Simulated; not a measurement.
Stackings of close-packed layers of CuI (tetrahedral net, letters for double layers), each relaxed to a stress under 0.05 GPa; h and k mark layers whose two neighbours have the same or different letters; energies count from the stacking AB (P6_3mc).

Method: DFT PBE, scalar-relativistic, plane waves, PAW.

Plane waves to 420 eV, a k mesh through Γ of 9×9×3 on the computed 6-atom cell and Gaussian smearing (0.02 eV); no spin polarisation.

Start (ABC (kkk)):

```xyz
6
Lattice="4.2882 0.0000 0.0000 -2.1441 3.7137 0.0000 0.0000 0.0000 10.5841" Properties=species:S:1:pos:R:3 pbc="T T T"
Cu    0.0000    0.0000    0.0000
I     0.0000    0.0000    2.6460
Cu    0.0000    2.4758    3.5280
I     0.0000    2.4758    6.1741
Cu    2.1441    1.2379    7.0561
I     2.1441    1.2379    9.7021
```

Question: Give the relaxed structure and its energy.

Answer: The free energy falls by 0 meV/atom.

* excess energy (meV/atom): -2.7
* spacing of like layers (Å): 3.509
* a (Å): 4.299
* gap on the mesh (eV): 1.10

Relaxed structure:
```yaml
crystal:
  lattice:
    - [4.29904, 0.00000, 0.00000]
    - [-2.14952, 3.72308, 0.00000]
    - [0.00000, 0.00000, 10.52629]
  atoms:
    - { symbol: Cu, position: [0.00000, 0.00000, 0.99991] }
    - { symbol: I, position: [0.00000, 0.00000, 0.25009] }
    - { symbol: Cu, position: [0.33333, 0.66667, 0.33324] }
    - { symbol: I, position: [0.33333, 0.66667, 0.58343] }
    - { symbol: Cu, position: [0.66667, 0.33333, 0.66657] }
    - { symbol: I, position: [0.66667, 0.33333, 0.91676] }
```

Spin-orbit coupling is left out, which matters for the bands of heavy elements. An odd mesh misses points on the zone edge, so a gap read on it can be too wide.

Time: 33 s on 2 threads of AMD EPYC 9R45 (Zen 5), on a shared host, peak memory 0.73 GiB.